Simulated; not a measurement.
The cell below belongs to a search over invented structures; it isn't taken from experiment.

Input and command of a plane-wave DFT calculation:

```yaml
crystal:
  lattice:
    - [3.7687773924, 0.0, 0.0]
    - [0.0, 3.7687773924, 0.0]
    - [0.0, 0.0, 6.7381959457]
  atoms:
    - { symbol: Si, position: [0.0, 0.0, 0.0] }
    - { symbol: Si, position: [0.5, 0.0, 0.7816929273] }
    - { symbol: Si, position: [0.0, 0.5, 0.2183070727] }
    - { symbol: Sn, position: [0.5, 0.0, 0.3536821034] }
    - { symbol: Sn, position: [0.0, 0.5, 0.6463178966] }
basis:
  ecutwfc: 420
kpoints:
  mp_grid: { grid: [8, 8, 6] }
hamiltonian:
  xc: pbe
scf:
  occupations: { method: gaussian, width: 0.1 }
output:
  forces: true
  stress: true
  eigenvalues: true
relax:
  adjacent_minimum: "off"
  f_tol: 0.01
  max_steps: 30
  cell: { stress_tol: 0.1, fix: [volume] }
```

```bash
dft run input.yaml --threads 1 --pin off --max-ram 2560MiB --backend cpu --events-out ev --progress --plain --runs-dir out
```

Processor: Arm Neoverse N1, 1 thread, on a host shared with other jobs.

Question: How long does it run, and how much memory does it take?

Answer: About 100 s, peak memory 0.4 GiB. It solves 25 bands at 60 k points (after reduction by symmetry) with about 1831 plane waves, in 20 SCF iterations over 4 ionic steps.
